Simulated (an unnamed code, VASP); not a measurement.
# CdS: VASP beside the unnamed code, part 2 of 2

Wanted: the spread between two codes on one cell, functional and k mesh. The structure shown is the end of the unnamed-code relaxation below.

VASP 6.6.1 and the unnamed code.

So far. Step 3 (VASP: single point, PBEsol, pair 1): The run ends at a pressure of 1.74 GPa, with forces up to 0.0052 eV/Å.

### 6. VASP: single point, PBEsol, pair 2

Level of this step: PBEsol; plane waves and PAW (Cd, S) (VASP).

The same cell, functional, mesh and smearing now go to VASP, with its own data sets.

Contents of INCAR:

```
SYSTEM = CdS
PREC = Accurate
ENCUT = 500
EDIFF = 1E-06
NELM = 120
ISMEAR = -1
SIGMA = 0.02
LREAL = .FALSE.
ALGO = Normal
GGA = PS
NBANDS = 24
LORBIT = 11
LWAVE = .FALSE.
LCHARG = .FALSE.
ISIF = 2
LASPH = .TRUE.
GGA_COMPAT = .FALSE.
EFERMI = MIDGAP
KPAR = 2
```

Contents of POSCAR:

```
CdS
1.0
    4.0830035400      0.0000000000      0.0000000000
   -2.0415017700      3.5359847894      0.0000000000
    0.0000000000      0.0000000000      6.7738092628
Cd S
2 2
Direct
    0.3333333334      0.6666666668      0.9976131198
    0.6666666668      0.3333333334      0.4976131198
    0.6666666668      0.3333333334      0.1257398802
    0.3333333334      0.6666666668      0.6257398802
```

Contents of KPOINTS:

```
Automatic mesh
0
Gamma
8 8 4
0 0 0
```

PAW data sets: Cd and S (PBE family, release 64).

Run with:

```console
mpirun -np 2 vasp_std
```

Numbers of over 12 decimals in the logs are rounded to 6 here.

What it wrote:

```text
[banner, memory and clock lines left out]
running    2 mpi-ranks, on    1 nodes
[...]
[... a notice as in an earlier step ...]

 LDA part: xc-table for (Slater+PW92), standard interpolation
 POSCAR, INCAR and KPOINTS ok, starting setup
[...]
entering main loop
       N       E                     dE             d eps       ncg     rms          rms(c)
DAV:   1     0.242163249663E+03    0.24216E+03   -0.17380E+04  1440   0.134E+03
DAV:   2    -0.236003457638E+01   -0.24452E+03   -0.23732E+03  1656   0.335E+02
DAV:   3    -0.145051259993E+02   -0.12145E+02   -0.12106E+02  1752   0.765E+01
DAV:   4    -0.146179484352E+02   -0.11282E+00   -0.11279E+00  1696   0.729E+00
[...]
DAV:  14    -0.136239731292E+02    0.33440E-05   -0.46405E-06  1808   0.264E-02    0.408E-02
DAV:  15    -0.136239688989E+02    0.42304E-05   -0.14214E-05  1624   0.178E-02    0.141E-02
DAV:  16    -0.136239690613E+02   -0.16245E-06   -0.39118E-07   920   0.544E-03
   1 F= -.13623969E+02 E0= -.13623969E+02  d E =-.258359E-13
```

Hardware: 2 MPI ranks of Intel Xeon Platinum 8375C at 2.90GHz (Ice Lake), shared host.

From OUTCAR (step 6):

```text
  Total        0.8337901      0.8337901      0.2635215      0.0000000     -0.0000000      0.0000000
  in kB       13.6597957     13.6597957      4.3172134      0.0000000     -0.0000000      0.0000000
  external PRESSURE =      10.5456016 kB  Pullay stress =       0.0000000 kB

 POSITION                                       TOTAL-FORCE (eV/Angst)
 -----------------------------------------------------------------------------------
      0.00000      2.35732      6.75764        -0.000000      0.000000      0.000869
      2.04150      1.17866      3.37074         0.000000      0.000000      0.000869
      2.04150      1.17866      0.85174         0.000000     -0.000000     -0.000869
      0.00000      2.35732      4.23864        -0.000000      0.000000     -0.000869
 -----------------------------------------------------------------------------------
    total drift:                               -0.000000     -0.000000     -0.000843

  FREE ENERGIE OF THE ION-ELECTRON SYSTEM (eV)
  ---------------------------------------------------
  free  energy   TOTEN  =       -13.6239690613 eV

  energy  without entropy=      -13.6239690613  energy(sigma->0) =      -13.62396906

[... 1 part as in an earlier step ...]

[... 2 further parts left out ...]
[key lines of the parts left out:]
E-fermi :   1.9007
```

The run ends at a pressure of 1.05 GPa, with forces up to 8.7e-4 eV/Å.

### 7. Comparison

What differs besides the data sets and the points named for the pairs above, as far as they apply: the data sets hold 52 valence electrons in the unnamed code (on its PAW soft_1 files) and 36 in VASP. Total energies have different zeros and are not compared.

Compared:

```
              quantity  unnamed  VASP  difference
        pressure (GPa)    0.64   1.05       -0.41
gap on the k mesh (eV)   1.073  1.079      -0.006
```

The largest component of a force difference here is 3 meV/Å. A gap on the mesh is an upper bound, since the band edges may lie between its points.

### 8. The unnamed code: relaxation, PBEsol

This run makes the geometry at which the two programs are then compared. The cell compared in this pair holds 99.89 Å³, against 97.80 Å³ for the pair before.

The structure compared here is the end of the unnamed-code relaxation.

Contents of input.yaml:

```yaml
crystal:
  lattice:
    - [4.16548846, 0.0, 0.0]
    - [-2.08274423, 3.6074188255, 0.0]
    - [0.0, 0.0, 6.669519332]
  atoms:
    - { symbol: Cd, position: [0.3333333, 0.6666667, 0.9999464] }
    - { symbol: Cd, position: [0.6666667, 0.3333333, 0.4999464] }
    - { symbol: S, position: [0.6666667, 0.3333333, 0.1234066] }
    - { symbol: S, position: [0.3333333, 0.6666667, 0.6234066] }
kpoints:
  mp_grid: { grid: [8, 8, 4] }
scf:
  occupations: { method: fermi_dirac, width: 0.02 }
hamiltonian:
  xc: pbesol
  pseudopotentials: { kind: paw, paw: { folder: soft_1 }, xc_functional: pbe }
basis:
  ecutwfc: 600
output:
  forces: true
  stress: true
relax:
  f_tol: 0.005
  max_steps: 70
  cell: { stress_tol: 0.02, p_target: 0, fix: [a, b, alpha, beta, gamma] }
```

Run with:

```console
dft run input.yaml --threads 8 --pin off --max-ram 18432MiB --backend cpu --events-out ev --progress --plain --runs-dir out
```

What it wrote:

```text
[...]
Crystal: 4 atoms, lattice volume = 100.221 Å³
Basis set: ecut = 600 eV, 3381 PW (Γ), exchange–correlation on 72×72×108 points (8 copies of the dense FFT grid, shifted against one another)
Bands: 32, of which v1, the nominal top of the filled ones, is band 26 counted from 1 (25 counted from 0)
Symmetry: 12 space group operations
[...]
--- Relaxed structure (3 steps of the walk, 3 accepted, 1 SCFs on fresh bases) ---
[...]
cell:  # Å, volume = 99.8902 Å³
    - [4.165488, 0, 0]
    - [-2.082744, 3.607419, 0]
    - [0, 0, 6.647532]
  atoms:
    - { symbol: Cd, position: [0.333333, 0.666667, 1.002177] }
    - { symbol: Cd, position: [0.666667, 0.333333, 0.502177] }
    - { symbol: S, position: [0.666667, 0.333333, 0.121176] }
    - { symbol: S, position: [0.333333, 0.666667, 0.621176] }
[key lines of the parts left out:]
SCF converged after 6 iterations
Free energy (F): -18140.582235 eV
Fermi energy:    7.247008 eV
P = ⅓ Tr σ = -0.6387 GPa (-6.387 kbar)
```

Together with a second run for the bands (not shown), it took 17 s on 8 threads of Arm Neoverse N1, shared host.

### 9. VASP: single point, PBEsol, pair 3

The same cell, functional, mesh and smearing now go to VASP, with its own data sets.

INCAR is that of step 6.

Contents of POSCAR:

```
CdS
1.0
    4.1654884600      0.0000000000      0.0000000000
   -2.0827442300      3.6074188255      0.0000000000
    0.0000000000      0.0000000000      6.6475320494
Cd S
2 2
Direct
    0.3333333334      0.6666666668      0.0021774643
    0.6666666668      0.3333333334      0.5021774643
    0.6666666668      0.3333333334      0.1211755357
    0.3333333334      0.6666666668      0.6211755357
```

KPOINTS is that of step 6.

Run with:

```console
mpirun -np 2 vasp_std
```

What it wrote:

```text
[... set-up lines as in an earlier step ...]
 entering main loop
       N       E                     dE             d eps       ncg     rms          rms(c)
DAV:   1     0.239962698016E+03    0.23996E+03   -0.17308E+04  1440   0.133E+03
DAV:   2    -0.204046391230E+01   -0.24200E+03   -0.23461E+03  1664   0.333E+02
DAV:   3    -0.145040892991E+02   -0.12464E+02   -0.12421E+02  1744   0.766E+01
DAV:   4    -0.146241691301E+02   -0.12008E+00   -0.12005E+00  1728   0.746E+00
[...]
DAV:  12    -0.136291508094E+02   -0.42436E-04   -0.60760E-05  1632   0.484E-02    0.451E-02
DAV:  13    -0.136291738254E+02   -0.23016E-04   -0.36709E-05  1560   0.486E-02    0.267E-02
DAV:  14    -0.136291732625E+02    0.56282E-06   -0.21956E-06  1488   0.188E-02
   1 F= -.13629173E+02 E0= -.13629173E+02  d E =-.197915E-13
```

OUTCAR, selected parts (step 9):

```text
  Total       -0.3789196     -0.3789196      0.2156730      0.0000000      0.0000000      0.0000000
  in kB       -6.0776369     -6.0776369      3.4592613      0.0000000      0.0000000      0.0000000
  external PRESSURE =      -2.8986708 kB  Pullay stress =       0.0000000 kB

 POSITION                                       TOTAL-FORCE (eV/Angst)
 -----------------------------------------------------------------------------------
      0.00000      2.40495      0.01447        -0.000000      0.000000      0.003117
      2.08274      1.20247      3.33824         0.000000     -0.000000      0.003117
      2.08274      1.20247      0.80552         0.000000     -0.000000     -0.003117
      0.00000      2.40495      4.12928        -0.000000     -0.000000     -0.003117
 -----------------------------------------------------------------------------------
    total drift:                               -0.000000      0.000000     -0.000182

  FREE ENERGIE OF THE ION-ELECTRON SYSTEM (eV)
  ---------------------------------------------------
  free  energy   TOTEN  =       -13.6291732625 eV

  energy  without entropy=      -13.6291732625  energy(sigma->0) =      -13.62917326

[... 1 part as in an earlier step ...]

[... 2 further parts left out ...]
[key lines of the parts left out:]
E-fermi :   1.6884
```

The run ends at a pressure of -0.29 GPa, with forces up to 0.0031 eV/Å.

### 10. Side by side

What differs besides the data sets and the points named for the pairs above, as far as they apply: the data sets hold 52 valence electrons in the unnamed code (on its PAW soft_1 files) and 36 in VASP. Total energies have different zeros and are not compared.

Both answers:

```csv
quantity,unnamed code,VASP,difference
pressure (GPa),-0.64,-0.29,-0.35
gap on the k mesh (eV),1.089,1.092,-0.003
```

A gap on the mesh is an upper bound, since the band edges may lie between its points.

### 11. Results

```json
{
  "difference in gap on the k mesh (single point, PBEsol, pair 1)": "-0.0058 eV",
  "difference in gap on the k mesh (single point, PBEsol, pair 2)": "-0.0057 eV",
  "difference in gap on the k mesh (single point, PBEsol, pair 3)": "-0.0025 eV"
}
```

**Reading.** The difference in gap on the k mesh is -0.0058 eV (single point, PBEsol, pair 1), within the 0.08 eV picked in this series as the mark of a large difference. The data sets hold unlike numbers of valence electrons (52 in the unnamed code and 36 in VASP), so part of the differences may come from the potentials. 3 further pairs of this series are not shown here. Such differences can come from data sets, numerical settings and the points named under the comparisons, not from the functional's error against experiment.

[Lines on the potential files, build, host, timing and source positions are cut from VASP's logs without a mark.]

[Logs are printed without paths, hosts, clocks, repeated set-up lines and the standing remarks that a program may print on its own settings, such as how far it seeks lower states.]

[Hosts, paths, dates, database ids (printed as entryN), source tags and the programs' standing remarks are cut or masked in the printed files.]

[VASP runs that did not converge can be left out without a line of their own.]
